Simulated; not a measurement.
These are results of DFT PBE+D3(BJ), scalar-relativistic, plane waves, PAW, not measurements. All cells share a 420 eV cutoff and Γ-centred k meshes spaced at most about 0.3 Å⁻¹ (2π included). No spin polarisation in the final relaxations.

These are static total energies at zero pressure. All come from trial cells, and lower structures may exist.

Problem. These unrelaxed guesses for SiO2 are each relaxed within their symmetry. Order them by the energy at which they end, lowest first.
A.

```
Si O
1.0
     1.25238    0.72306    4.47734
    -1.25238    0.72306    4.47734
     0.00000   -1.44613    4.47734
Si O
1 2
Direct
  0.50000 0.50000 0.50000
  0.90284 0.90284 0.90284
  0.09716 0.09716 0.09716
```

B.

```
Si O
1.0
     1.33773    0.77234    4.64373
    -1.33773    0.77234    4.64373
     0.00000   -1.54468    4.64373
Si O
1 2
Direct
  0.50000 0.50000 0.50000
  0.76034 0.76034 0.76034
  0.23966 0.23966 0.23966
```

Solution. B (ends in R-3m, cadmium chloride type, 0 meV/atom), A (ends in R-3m, 10 meV/atom).

Cells relaxed within their symmetry can be saddle points; a later kick test found a lower structure for SiO2 R-3m. The part of the Crystallography Open Database at hand lists SiO2 in space groups No. 1, 3, 5, 6, 7 and others; no cell shown has one of them. Some structure types and database cells were kept out of the candidates from the start, so a known form may be missing.

Cost: of two of the runs behind this (PBE+D3(BJ) cell relaxation; inputs of 3 atoms), the shorter needed 14 s of wall time and the longer 17 s, on one thread of AMD EPYC 9R45 (Zen 5) or Intel Xeon Platinum 8375C (Ice Lake). Launch command: `dft run input.yaml --threads 1 --pin off --max-ram 2560MiB --backend cpu --events-out ev --progress --plain --runs-dir out`. The hosts were shared with other jobs. The program was a development build.
